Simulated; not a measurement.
Structure relaxation of SrO

All numbers below come from DFT PBE, scalar-relativistic, plane waves, PAW. Cutoff 420 eV, Γ-centred k mesh, Gaussian smearing, no spin polarisation in the final step.

SrO was placed on the sites of a reported FeS cell (P4/nmm, No. 129), with Sr in place of Fe, O in place of S, at a guessed volume.

```
CELL_PARAMETERS angstrom
3.73189 0.00000 0.00000
0.00000 3.73189 0.00000
0.00000 0.00000 5.11280
ATOMIC_POSITIONS crystal
Sr 0.00000 0.00000 0.00000
Sr 0.50000 0.50000 0.00000
O 0.00000 0.50000 0.26020
O 0.50000 0.00000 0.73980
```

Cell and atoms relax at zero pressure; the relaxation can't lower the symmetry of the start. After a coarse first stage the cell is made exact in the group found at 0.06 Å.

The zero of energy is the elements' standard structures at the same level (O₂ as a molecule); no fitted shifts are applied.

(1) Which crystal results?

(2) What are its volume, energy, density and gap?

## Answers

(1) It keeps P4/nmm (No. 129), but not the shape of the type it started on. Conventional cell: a = 4.487 Å, c = 3.237 Å. Sr is coordinated by 4 O at 2.55 Å, 4 O at 3.03 Å and 6 Sr at 3.17–3.24 Å; around O lie 4 Sr at 2.55 Å, 4 Sr at 3.03 Å and 6 O at 3.24–3.28 Å.

```cif
data_structure
_symmetry_space_group_name_H-M 'P4/nmm:1'
_symmetry_Int_Tables_number 129
_cell_length_a 4.4871
_cell_length_b 4.4871
_cell_length_c 3.2366
_cell_angle_alpha 90.000
_cell_angle_beta 90.000
_cell_angle_gamma 90.000
_cell_volume 65.17
loop_
_atom_site_label
_atom_site_type_symbol
_atom_site_symmetry_multiplicity
_atom_site_Wyckoff_symbol
_atom_site_fract_x
_atom_site_fract_y
_atom_site_fract_z
_atom_site_occupancy
Sr1 Sr 2 a 0.00000 0.00000 0.00000 1
O1 O 2 c 0.00000 0.50000 0.37171 1
```

(2) The volume per atom is 16.29 Å³, the density is 5.28 g/cm³ and the energy over the elements is -2.312 eV/atom. The gap on the 6×6×8 mesh is 3.14 eV.

The final run used a 6×6×8 mesh on its 4-atom cell and 0.02 eV smearing. Symmetry constrained the relaxation, so the result can be a saddle point.

This form isn't the usual stable structure of the compound.

Cost: 4 runs of about 1.3 core-minutes in all, on Arm Neoverse V2 (shared hosts).